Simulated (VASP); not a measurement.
# Settings for Cs₂AgBiBr₆: self-consistent run

Cs₂AgBiBr₆, P1 (no. 1), 30 atoms in the cell. PBE; PAW potentials Bi_d, Cs_sv, Ag, Br (PBE set). VASP 6.6.1.

Wanted: energy within 10 meV/atom; forces within 0.05 eV/Å.

What the run is for: forces in a large cell; Cell repeated: 1 × 1 × 3.

POSCAR:
```
Cs2AgBiBr6
1.0
    0.0000000000      5.6161000000      5.6161000000
    5.6161000000      0.0000000000      5.6161000000
   16.8483000000     16.8483000000      0.0000000000
Bi Cs Ag Br
3 6 3 18
Direct
   -0.0062260000      0.0080470000      0.0022520000
   -0.0109730000     -0.0027420000      0.3377070000
    0.0048500000      0.0008050000      0.6659830000
    0.7473780000      0.7606560000      0.2473240000
    0.7489070000      0.7421470000      0.5844600000
    0.7478880000      0.7590630000      0.9172570000
    0.2557260000      0.2474370000      0.0834510000
    0.2468640000      0.2469320000      0.4186850000
    0.2525530000      0.2468440000      0.7470990000
    0.5032320000      0.5048330000      0.1652720000
    0.5035990000      0.5072280000      0.4993070000
    0.4912850000      0.4994050000      0.8359780000
    0.7429720000      0.7577080000      0.0837980000
    0.7445010000      0.7558990000      0.4169070000
    0.7474970000      0.7493520000      0.7487670000
    0.2458140000      0.2497380000      0.2505620000
    0.2533810000      0.2469330000      0.5843080000
    0.2438630000      0.2438750000      0.9201970000
    0.7518260000      0.2438600000      0.0825200000
    0.7531760000      0.2418540000      0.4166760000
    0.7585930000      0.2516710000      0.7487440000
    0.7605050000      0.2475260000      0.2462290000
    0.7558370000      0.2540920000      0.5832960000
    0.7537340000      0.2472970000      0.9176730000
    0.2522610000      0.7545430000      0.2495860000
    0.2457690000      0.7504500000      0.5837640000
    0.2519510000      0.7483450000      0.9154530000
    0.2558710000      0.7525400000      0.0835960000
    0.2504320000      0.7513150000      0.4147720000
    0.2522470000      0.7489250000      0.7505660000
```

The series start from Plane-wave cutoff (eV): 290; Projection operators (LREAL): Auto, ROPT -0.00025; Parallel layout: defaults; Electronic algorithm: ALGO=Normal; Bands a block (NSIM): NSIM=4; Data layout and linear algebra: defaults. Each series keeps the choices made before it, and each single choice may use up half of a tolerance.

## Plane-wave cutoff (eV)

| Plane-wave cutoff (eV) | Energy less reference (meV/atom) | Forces, largest deviation (eV/Å) | SCF iterations | Time (s) |
|---|---|---|---|---|
| 220 | 12 | 0.018 | 16 | 42 |
| 250 | 0 | 0.007 | 15 | 45 |
| 290 | 0 | 0.009 | 15 | 77 |
| 320 | 0 | 0.009 | 15 | 63 |
| 400 (reference) | 0 | 0.000 | 16 | 116 |

Chosen: 250, the loosest value from which every tighter one stays within half of the tolerance.

## Projection operators (LREAL)

| Projection operators (LREAL) | Energy less reference (meV/atom) | Forces, largest deviation (eV/Å) | SCF iterations | Time (s) |
|---|---|---|---|---|
| Auto, ROPT -0.005 | -5 | 0.063 | 15 | 39 |
| Auto, ROPT -0.002 | 0 | 0.064 | 15 | 39 |
| Auto, ROPT -0.001 | 1 | 0.065 | 15 | 39 |
| Auto, ROPT -0.0005 | 0 | 0.004 | 15 | 45 |
| Auto, ROPT -0.00025 | -1 | 0.005 | 15 | 45 |
| Auto, ROPT -0.0001 | 0 | 0.001 | 15 | 58 |
| False (reference) | 0 | 0.000 | 15 | 44 |

Chosen: Auto, ROPT -0.0005.

## Parallel layout

| Parallel layout | Energy less reference (meV/atom) | Forces, largest deviation (eV/Å) | SCF iterations | Time (s) |
|---|---|---|---|---|
| defaults | 0 | 0.000 | 15 | 45 |
| NCORE=2 | 0 | 0.000 | 15 | 38 |
| NCORE=4 | 0 | 0.000 | 15 | 35 |
| NCORE=8 | 0 | 0.000 | 15 | 35 |
| KPAR=2 | 0 | 0.000 | 15 | 44 |
| KPAR=2 NCORE=2 | 0 | 0.000 | 15 | 44 |
| NPAR=2 | 0 | 0.000 | 15 | 38 |

Chosen: defaults; no other choice that stays within half of the tolerance saves 30 % of the time.

## Electronic algorithm

| Electronic algorithm | Energy less reference (meV/atom) | Forces, largest deviation (eV/Å) | SCF iterations | Time (s) |
|---|---|---|---|---|
| ALGO=Normal | 0 | 0.000 | 15 | 45 |
| ALGO=Fast | 0 | 0.000 | 16 | 54 |
| ALGO=VeryFast | 0 | 0.000 | 23 | 55 |
| ALGO=All ISEARCH=1 | 0 | 0.001 | 19 | 46 |

Chosen: ALGO=Normal.

## Bands a block (NSIM)

| Bands a block (NSIM) | Energy less reference (meV/atom) | Forces, largest deviation (eV/Å) | SCF iterations |
|---|---|---|---|
| NSIM=4 | 0 | 0.000 | 15 |
| NSIM=1 | 0 | 0.000 | 15 |
| NSIM=2 | 0 | 0.000 | 15 |
| NSIM=8 | 0 | 0.000 | 15 |
| NSIM=16 | 0 | 0.000 | 15 |

Chosen: NSIM=4.

## Data layout and linear algebra

| Data layout and linear algebra | Energy less reference (meV/atom) | Forces, largest deviation (eV/Å) | SCF iterations |
|---|---|---|---|
| defaults | 0 | 0.000 | 15 |
| LPLANE=False | 0 | 0.000 | 15 |
| LSCALAPACK=False | 0 | 0.000 | 15 |
| LSCALU=True | 0 | 0.000 | 15 |

Chosen: defaults.

## All choices together

| Input | Energy less reference (meV/atom) | Forces, largest deviation (eV/Å) | Time (s) |
|---|---|---|---|
| the program's defaults (naive) | 1 | 0.013 | 25 |
| chosen settings | 0 | 0.008 | 45 |
| reference settings throughout | 0 | 0.000 | 115 |

The tolerance is met.

## The input

INCAR:
```
ALGO     = Normal         # electronic algorithm
EDIFF    = 1E-6           # SCF threshold, eV
EFERMI   = MIDGAP       
ENCUT    = 250            # plane-wave cutoff, eV
GGA      = PE             # functional
GGA_COMPAT= False        
ISIF     = 2              # what is computed and relaxed
ISMEAR   = 0              # smearing method
ISYM     = 0            
LASPH    = True           # aspherical terms in the spheres
LCHARG   = False          # write CHGCAR
LREAL    = Auto         
LWAVE    = False          # write WAVECAR
NELM     = 120            # most SCF steps
NSIM     = 4            
PREC     = Accurate       # precision mode
ROPT     = -0.0005 -0.0005 -0.0005 -0.0005
SIGMA    = 0.03           # smearing width, eV
```

KPOINTS:
```
k-points
0
Gamma
  2 2 1
```

Commands:
```
cat potpaw_PBE.64/Bi_d/POTCAR potpaw_PBE.64/Cs_sv/POTCAR potpaw_PBE.64/Ag/POTCAR potpaw_PBE.64/Br/POTCAR > POTCAR
mpirun -np 8 vasp_std > vasp.out
```

The naive input happens to agree within the tolerance here, in 25 s.

Limits: Only the k mesh 2 × 2 × 1 was run, so its error is untested.

The chosen input took VASP 6.6.1 45 s on 8 cores (Intel Xeon 6975P-C (Granite Rapids)), a shared host.

## An input that fails: Gamma-only program on a mesh of k points

VASP's message: You are using the Gamma-point-only version with more than one k-point or some other non-Gamma k-point.

k mesh: 2 × 2 × 1 becomes 2 × 2 × 2.

Changes against the starting input:
```
- NELM = 120
+ NELM = 60
- vasp_std
+ vasp_gam
(KPOINTS)
-k-points
+Automatic mesh
-  2 2 1
+  2 2 2
+  0 0 0
```
